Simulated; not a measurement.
Na started on a Si site and a Si vacancy, 7.36 Å apart on the ideal sites in α-quartz SiO2, 71 atoms, charge +1

All numbers come from an electronic-structure code (PAW, plane waves, no spin–orbit coupling) at the single k point (¼, ¼, ¼) without its symmetry partners. The atoms were relaxed with PBEsol in a fixed cell; other functionals are single points on those atoms unless said otherwise. The valence top and gap of the host come from its small cell on a dense mesh, with the band extrema sought between the mesh points, lined up by the mean potential, PBEsol gap 5.72 eV, HSE06 gap 7.67 eV, r²SCAN gap 6.49 eV. The charge correction uses an assumed dielectric constant of 4.5.

Relaxed structure:

```cif
data_structure
_symmetry_space_group_name_H-M 'P 1'
_symmetry_Int_Tables_number 1
_cell_length_a 9.9016
_cell_length_b 9.9016
_cell_length_c 10.8859
_cell_angle_alpha 90.000
_cell_angle_beta 90.000
_cell_angle_gamma 120.000
_cell_volume 924.29
loop_
_atom_site_label
_atom_site_type_symbol
_atom_site_fract_x
_atom_site_fract_y
_atom_site_fract_z
_atom_site_occupancy
Si1 Si 0.24209 0.98091 0.16462 1
Si2 Si 0.21216 0.97663 0.68479 1
Si3 Si 0.24575 0.51890 0.15302 1
Si4 Si 0.24228 0.53718 0.69418 1
Si5 Si 0.73874 0.00682 0.16140 1
Si6 Si 0.73235 0.99614 0.67803 1
Si7 Si 0.73747 0.49591 0.16112 1
Si8 Si 0.71175 0.47162 0.65532 1
Si9 Si 0.01178 0.26534 0.31181 1
Si10 Si 0.00871 0.23912 0.83103 1
Si11 Si 0.99114 0.73423 0.33485 1
Si12 Si 0.96715 0.69296 0.83496 1
Si13 Si 0.52124 0.21428 0.32015 1
Si14 Si 0.49092 0.22527 0.82667 1
Si15 Si 0.49654 0.75281 0.33674 1
Si16 Si 0.50102 0.76021 0.86347 1
Si17 Si 0.27450 0.26301 0.00086 1
Si18 Si 0.25689 0.77455 0.50357 1
Si19 Si 0.76681 0.26837 0.98847 1
Si20 Si 0.78007 0.25955 0.49621 1
Si21 Si 0.76125 0.75731 0.00572 1
Si22 Si 0.74512 0.74909 0.50133 1
Na1 Na 0.28068 0.29487 0.51962 1
O1 O 0.23245 0.11884 0.09327 1
O2 O 0.16802 0.11193 0.65996 1
O3 O 0.23705 0.64439 0.05495 1
O4 O 0.19519 0.64680 0.61553 1
O5 O 0.70695 0.13323 0.09246 1
O6 O 0.71808 0.13022 0.60403 1
O7 O 0.69352 0.62228 0.11022 1
O8 O 0.68399 0.60351 0.59457 1
O9 O 0.38128 0.05119 0.26642 1
O10 O 0.34392 0.05243 0.79210 1
O11 O 0.36097 0.60044 0.26783 1
O12 O 0.34802 0.60317 0.81626 1
O13 O 0.87972 0.10059 0.25881 1
O14 O 0.87506 0.07487 0.77529 1
O15 O 0.86484 0.57151 0.27045 1
O16 O 0.81583 0.54089 0.77924 1
O17 O 0.47631 0.29477 0.43129 1
O18 O 0.43379 0.30760 0.92660 1
O19 O 0.42025 0.80741 0.44469 1
O20 O 0.46387 0.81939 0.99662 1
O21 O 0.94859 0.30177 0.43869 1
O22 O 0.93026 0.30283 0.92931 1
O23 O 0.90968 0.78979 0.43691 1
O24 O 0.91705 0.76847 0.94570 1
O25 O 0.16685 0.25026 0.33602 1
O26 O 0.13393 0.20881 0.90297 1
O27 O 0.12285 0.70703 0.39940 1
O28 O 0.11295 0.66338 0.86085 1
O29 O 0.65609 0.18840 0.38135 1
O30 O 0.63183 0.20772 0.88377 1
O31 O 0.61703 0.70517 0.39417 1
O32 O 0.63175 0.71269 0.89831 1
O33 O 0.07178 0.40772 0.21252 1
O34 O 0.09065 0.36942 0.72315 1
O35 O 0.07574 0.86960 0.23076 1
O36 O 0.05300 0.82004 0.72487 1
O37 O 0.57927 0.34433 0.21211 1
O38 O 0.54493 0.32572 0.69983 1
O39 O 0.58516 0.89100 0.23818 1
O40 O 0.56994 0.88942 0.75363 1
O41 O 0.30155 0.41500 0.07672 1
O42 O 0.36062 0.52944 0.59232 1
O43 O 0.26785 0.87850 0.05326 1
O44 O 0.28076 0.93644 0.56304 1
O45 O 0.79990 0.43166 0.05037 1
O46 O 0.79634 0.41726 0.55479 1
O47 O 0.79900 0.92131 0.06719 1
O48 O 0.77086 0.89896 0.57881 1
```

Chemical potentials μ are those of reference phases of the elements at zero temperature by the same functional (the usual solids, diamond for C, grey Sn, and the molecules H2, N2, O2, F2, Cl2, Br2 and S8).

```tsv
functional	E(defect) − E(host) − Σ nμ + q·E_VBM (eV)	monopole (eV)	alignment (eV)	formation energy at E_F = VBM (eV)	moment (μB)	wall time, shared host
PBEsol	28.37	0.47	-0.32	28.52	4.0 (absolute 8.1)	14 s on NVIDIA GB200 (relaxation)
```

Question: Estimate the formation energy and moment that HSE06 gives on these atoms.

Answer: 28.50 eV at E_F = VBM (28.34 eV before the monopole term 0.47 eV and the alignment -0.31 eV), moment 4.0 (absolute 8.3) μB. r²SCAN gives 28.59 eV.

HSE06 one-electron levels near the gap (the ten most localised at most), from the host's valence top, not corrected for the charge's images:

| level (eV) | spin | filling | atoms sharing it | element of the atom with most weight |
| --- | --- | --- | --- | --- |
| 0.32 | down | 1.00 | 3.0 | O |
| 0.74 | up | 1.00 | 2.1 | O |
| 0.77 | down | 1.00 | 2.5 | O |
| 2.51 | down | 0.00 | 3.0 | O |
| 2.87 | down | 0.00 | 1.8 | O |
| 3.06 | down | 0.00 | 1.7 | O |
| 3.37 | down | 0.00 | 2.0 | O |
| 3.96 | up | 0.00 | 1.6 | O |
| 4.46 | down | 0.00 | 2.2 | O |
| 4.48 | up | 0.00 | 1.7 | O |

r²SCAN one-electron levels near the gap (the ten most localised at most), from the host's valence top, not corrected for the charge's images:

| level (eV) | spin | filling | atoms sharing it | element of the atom with most weight |
| --- | --- | --- | --- | --- |
| 0.34 | down | 1.00 | 5.8 | O |
| 0.66 | down | 1.00 | 5.0 | O |
| 1.05 | down | 0.00 | 3.3 | O |
| 1.16 | down | 0.00 | 3.2 | O |
| 1.36 | up | 0.00 | 1.6 | O |
| 1.61 | up | 0.00 | 1.6 | O |
| 1.69 | down | 0.00 | 3.2 | O |
| 2.36 | down | 0.00 | 4.2 | O |
| 2.45 | down | 0.00 | 5.1 | O |
| 2.86 | down | 0.00 | 3.5 | O |

The charge may sit partly in a band of the host, at the cell's one k point and not at the band edge; then the formation energy is too high and the charge correction doesn't apply as it stands.

PBEsol tends to spread a hole over several anions where a hybrid would trap it on one, and single points on PBEsol atoms lack that distortion.

All elements are taken at their own reference at once; growth conditions shift these energies, within the limits that competing phases set.

One k point and a cell of this size can leave errors of several tenths of an eV in such numbers.
